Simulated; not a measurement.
**Which arrangement of a defect in 4H-SiC is lowest?**

Calculated with an electronic-structure code (density functional theory, PAW, plane waves); no spin–orbit coupling unless a column names it. Supercell Si128C127, charge 0, a = 12.312 Å, b = 10.663 Å, c = 20.152 Å, α = 90.00°, β = 90.00°, γ = 90.00°, the single k point (¼, ¼, ¼) without its symmetry partners. All starts hold the same atoms, so total energies compare directly. Each was relaxed with PBEsol in a fixed cell; other functionals are single points on PBEsol atoms.

Starts (places in fractions of the cell):
- start 1: a C vacancy at (0.500, 0.333, 0.469) (h site)
- start 2: a C vacancy at (0.500, 0.500, 0.594) (k site)

Problem. Which start is likely to end lowest, and by about how much?

Solution. PBEsol: start 2, by 0.06 eV over the next; HSE06: start 2, by 0.07 eV over the next.

| start | PBEsol energy above the lowest (eV) | HSE06 energy above the lowest (eV) | moment (μB; PBEsol, HSE06) | nearest atoms at the end (Å) |
| --- | --- | --- | --- | --- |
| start 1 | 0.06 | 0.07 | 0 (no spin) | Si 1.80, Si 1.83, Si 1.84, Si 1.85 |
| start 2 | 0.00 | 0.00 | 0 (no spin) | Si 1.79, Si 1.84, Si 1.85, Si 1.85 |

The functionals agree on the lowest. By HSE06 the Boltzmann weight of the second against the lowest is about 0.5 at 1000 K, before site counts and vibrations. Two or more spare electrons ran without spin, so states with unpaired spins weren't tried; where they sit decides much of these differences.

Nearest atoms count from the first placed atom, else from the first vacant site. Each end is a point of small forces, not tested as a minimum, and a lower structure may exist that no start reached.

Wall time of the runs with 255 atoms in the input: PBEsol relaxation (2 runs), 30 to 34 s each; HSE06 single point (2 runs), 2.5 to 4 min each. They ran on one NVIDIA GB300 GPU, with 8 to 32 threads of Arm Neoverse V2. Launch command of the longest: `dft run in.yaml --threads 8 --pin off --max-ram 118750MiB --runs-dir r --events-out ev --progress --plain --backend cuda --devices 0,`. Each time covers all that its run computed. The hosts were shared, and the program was a development build.
